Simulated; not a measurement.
All numbers below come from DFT PBE, scalar-relativistic, plane waves, PAW. All cells share a 420 eV cutoff and Γ-centred k meshes spaced at most about 0.3 Å⁻¹ (about 0.25 or finer for metals, 2π included). Spin is collinear.

These are static total energies at zero pressure.

Two relaxed structures of TeMoS4:

A. (parallel moments up to 4.5 μB, with smaller opposite ones on S)

```xyz
6
Lattice="0.0000 4.8264 4.8264 4.8264 0.0000 4.8264 4.8264 4.8264 0.0000" Properties=species:S:1:pos:R:3 pbc="T T T"
Te    4.8264    4.8264    4.8264
Mo    0.0000    0.0000    0.0000
S     3.4835    6.1693    3.4835
S     6.1693    3.4835    3.4835
S     6.1693    6.1693    6.1693
S     3.4835    3.4835    6.1693
```

B. (opposed, unequal moments (Mo +2.1, Te -0.3 μB) on the magnetic atoms; signs in the order of the file + − 0 0 0 0)

```xyz
6
Lattice="0.0000 3.7712 3.7712 3.7712 0.0000 3.7712 3.7712 3.7712 0.0000" Properties=species:S:1:pos:R:3 pbc="T T T"
Mo    0.0000    0.0000    0.0000
Te    5.6568    5.6568    5.6568
S     4.7479    2.7945    4.7479
S     4.7479    4.7479    2.7945
S     2.7945    2.7945    2.7945
S     2.7945    4.7479    4.7479
```

Question: Which is lower in energy, and by how much?

Answer: B is lower, by 197 meV/atom. A has space group F-43m (No. 216), 37.5 Å³/atom and no gap on its mesh; B has space group F-43m (No. 216), 17.9 Å³/atom and no gap. Counting S atoms around Mo and Te (those within 1.25 times the shortest such distance or 1.15 times the sum of covalent radii, 1.27 where that leaves under three; the shortest distance is added where it exceeds 1.18 times the sum of covalent radii), A has Te 4, Mo 12 from 4.0 Å and B has Te 12 from 3.1 Å, Mo 12 from 3.1 Å. Their magnetic states differ too, which can make part of the margin. The denser one is the lower, and pressure would at first widen the difference. Even the lower one lies +1.17 eV/atom against the reference forms of the elements (uncorrected), so neither is stable at this level. In A, Te is surrounded by 4 S at 2.33 Å; Mo is surrounded by 12 S at 3.97 Å (long against covalent radii, as for large ions); S is surrounded by 1 Te at 2.33 Å, 3 S at 3.03 Å, 3 S at 3.80 Å and 3 Mo at 3.97 Å. In B, Mo is surrounded by 12 S at 3.12 Å and 4 Te at 3.27 Å; Te is surrounded by 12 S at 3.14 Å and 4 Mo at 3.27 Å; S has 3 S at 2.57 Å, 3 S at 2.76 Å, 3 Mo at 3.12 Å and 3 Te at 3.14 Å. Both come from invented guesses. The lowest form computed isn't among them: it has space group P6/mmm (No. 191), 27.0 Å³/atom and lies 0.98 eV/atom below the best shown. The two hold different spin states, and a Hubbard U can change their order.

No dispersion correction is applied, so the spacing and binding between layers, chains or molecules are poorly described (F-43m at 37.5 Å³/atom), and this can change margins and order among such cells. These runs have no spin–orbit coupling, which can matter for Te. The magnetic state reached may not be the lowest. Cells relaxed within their symmetry can be saddle points. Some candidate types were left out of the draw beforehand, so a known form may be missing.
